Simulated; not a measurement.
The calculation used an electronic-structure code, DFT PBE, scalar-relativistic, plane waves, PAW. All cells share a 420 eV cutoff and Γ-centred k meshes spaced at most about 0.3 Å⁻¹ (about 0.25 or finer for metals, 2π included). No spin polarisation.

Temperature and zero-point effects are left out.

Two forms of Te3F were relaxed alike.

1.

Space group P6_3/mmc (No. 194). a = 7.144 Å, b = 7.144 Å, c = 4.407 Å, α = 90.00°, β = 90.00°, γ = 120.00°
```csv
atom,site,symmetry,x,y,z
Te,6h,mm2,0.8130,0.6260,0.2500
F,2c,-6m2,0.3333,0.6667,0.2500
```

2.

Space group P4mm (No. 99). a = 4.853 Å, b = 4.853 Å, c = 6.196 Å, α = 90.00°, β = 90.00°, γ = 90.00°
```csv
atom,site,symmetry,x,y,z
Te,2c,2mm.,0.5000,0.0000,0.5926
Te,1b,4mm,0.5000,0.5000,0.3082
F,1b,4mm,0.5000,0.5000,0.9549
```

Task: Which form is favoured at zero pressure, and by what margin per atom?

Result: Cell 1 is lower, by 74 meV/atom. Cell 1 has space group P6_3/mmc (No. 194), 24.3 Å³/atom and no gap on its mesh; cell 2 has space group P4mm (No. 99), 36.5 Å³/atom and no gap. Counting Te atoms around F (those within 1.25 times the shortest such distance or 1.15 times the sum of covalent radii, 1.27 where that leaves under three; the shortest distance is added where it exceeds 1.18 times the sum of covalent radii), cell 1 has F 6 from 2.9 Å and cell 2 has F 1. Cell 2 holds Te–Te nets (shortest 3.00 Å); in cell 1 the shortest Te–Te distance is 3.14 Å, near bonding range too. In cell 1, around Te lie 2 F at 2.85 Å and 6 Te at 3.14–3.20 Å; F has 6 Te at 2.85 Å (long against covalent radii, as for large ions). In cell 2, Te on a site of symmetry 2mm is surrounded by 2 Te at 3.00 Å, 2 F at 3.31 Å and 4 Te at 3.43 Å; around Te on a site of symmetry 4mm lie 1 F at 2.19 Å and 4 Te at 3.00 Å; around F lie 1 Te at 2.19 Å and 4 Te at 3.31 Å. Both come from invented guesses.

No dispersion correction is applied, so the spacing and binding between layers, chains or molecules are poorly described (P4mm), and this can change margins and order among such cells. Spin–orbit coupling, which can matter for Te, is left out. In P4mm an odd number of electrons in the primitive cell allows no gap without spin; a larger cell or a magnetic state could open one. Cells relaxed within their symmetry can be saddle points.
